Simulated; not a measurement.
Theory: DFT PBE, scalar-relativistic, plane waves, PAW, and for the lanthanide a 4f-in-core norm-conserving potential. Several structures of Er₄Br from a search were relaxed, and the powder pattern of one of them was computed from 10° to 70° in 2θ (λ = 1.5406 Å).

Cu Kα1 powder pattern (kinematic, no thermal factors).
| 2θ (°) | relative intensity |
| --- | --- |
| 13.90 | 4 |
| 16.74 | 5 |
| 22.30 | 5 |
| 25.11 | 2 |
| 27.63 | 4 |
| 28.01 | 91 |
| 28.81 | 11 |
| 30.33 | 90 |
| 33.83 | 100 |
| 33.85 | 52 |
| 34.80 | 16 |
| 37.68 | 27 |
| 40.91 | 1 |
| 42.58 | 23 |
| 43.39 | 10 |
| 44.24 | 4 |
| 45.50 | 14 |
| 48.61 | 65 |
| 51.54 | 18 |
| 52.67 | 4 |
| 55.67 | 15 |
| 57.06 | 9 |
| 57.90 | 12 |
| 58.39 | 11 |
| 58.53 | 4 |
| 59.68 | 23 |
| 61.81 | 10 |
| 62.47 | 2 |
| 63.10 | 17 |
| 63.70 | 6 |
| 64.10 | 4 |
| 64.69 | 9 |
| 68.43 | 10 |
| 69.00 | 11 |
| 69.95 | 14 |

Problem. Which structure gives it?
A.

```cif
data_structure
_symmetry_space_group_name_H-M 'I4/mmm'
_symmetry_Int_Tables_number 139
_cell_length_a 5.6126
_cell_length_b 5.6126
_cell_length_c 9.3707
_cell_angle_alpha 90.000
_cell_angle_beta 90.000
_cell_angle_gamma 90.000
_cell_volume 295.19
loop_
_atom_site_label
_atom_site_type_symbol
_atom_site_symmetry_multiplicity
_atom_site_Wyckoff_symbol
_atom_site_fract_x
_atom_site_fract_y
_atom_site_fract_z
_atom_site_occupancy
Er1 Er 4 c 0.00000 0.50000 0.00000 1
Er2 Er 4 e 0.00000 0.00000 0.20475 1
Br1 Br 2 b 0.50000 0.50000 0.00000 1
```

B.

```cif
data_structure
_symmetry_space_group_name_H-M 'Cmmm'
_symmetry_Int_Tables_number 65
_cell_length_a 7.9672
_cell_length_b 10.5834
_cell_length_c 3.5437
_cell_angle_alpha 90.000
_cell_angle_beta 90.000
_cell_angle_gamma 90.000
_cell_volume 298.81
loop_
_atom_site_label
_atom_site_type_symbol
_atom_site_symmetry_multiplicity
_atom_site_Wyckoff_symbol
_atom_site_fract_x
_atom_site_fract_y
_atom_site_fract_z
_atom_site_occupancy
Er1 Er 4 j 0.50000 0.73037 0.50000 1
Er2 Er 4 g 0.20474 0.00000 0.00000 1
Br1 Br 2 c 0.50000 0.00000 0.50000 1
```

C.

```cif
data_structure
_symmetry_space_group_name_H-M 'I4/m'
_symmetry_Int_Tables_number 87
_cell_length_a 7.3786
_cell_length_b 7.3786
_cell_length_c 5.6111
_cell_angle_alpha 90.000
_cell_angle_beta 90.000
_cell_angle_gamma 90.000
_cell_volume 305.49
loop_
_atom_site_label
_atom_site_type_symbol
_atom_site_symmetry_multiplicity
_atom_site_Wyckoff_symbol
_atom_site_fract_x
_atom_site_fract_y
_atom_site_fract_z
_atom_site_occupancy
Er1 Er 8 h 0.16176 0.36164 0.00000 1
Br1 Br 2 a 0.00000 0.00000 0.00000 1
```

Solution. B. Its strongest line, at 2θ = 33.83°, has d = λ/(2 sin θ) = 2.648 Å and is the (2 0 1) reflection of the conventional Cmmm cell with a = 7.967 Å, b = 10.583 Å, c = 3.544 Å. The others have their strongest lines at 29.5° (I4/mmm); 31.4° (I4/m). In energy it is the lowest of those shown.

These are computed cells and needn't be stable.

The lanthanide is trivalent by construction, without f bands, f moments or other valences.

Timing: 3 of the runs behind this (PBE cell relaxation; inputs of 5 atoms) took 5.2 to 5.8 min of wall time each, on one thread of Intel Xeon Platinum 8259CL (Skylake/Cascade Lake). Launch command: `dft run input.yaml --threads 1 --pin off --max-ram 2816MiB --backend cpu --events-out ev --progress --plain --runs-dir out`. The hosts were shared, and the program was a development build.
